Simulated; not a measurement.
**Structure optimisation: beryllium, diamond**

The calculation used DFT, PBE, plane waves (420 eV) with PAW, scalar-relativistic.

k-point mesh 12×12×12, Fermi-Dirac smearing 0.1 eV, no spin polarisation. Cell and atoms relax.

Starting structure:

```yaml
crystal:
  lattice:
    - [0.00000, 2.22075, 2.22075]
    - [2.22075, 0.00000, 2.22075]
    - [2.22075, 2.22075, 0.00000]
  atoms:
    - { symbol: Be, position: [0.12500, 0.12500, 0.12500] }
    - { symbol: Be, position: [0.87500, 0.87500, 0.87500] }
```

Task: What cell does the relaxation end in?

Result: Fd-3m with a = 4.899 Å; 14.70 Å³ per atom against 10.95 at the start (34.2 %).

Task: How much energy does the relaxation gain?

Result: 198.5 meV per atom.

Cost: the PBE relaxation behind this (2 atoms in its input) took 9.8 s (wall time) on one thread of Intel Xeon Platinum 8259CL (Skylake/Cascade Lake). The host was shared, and the program was a development build.
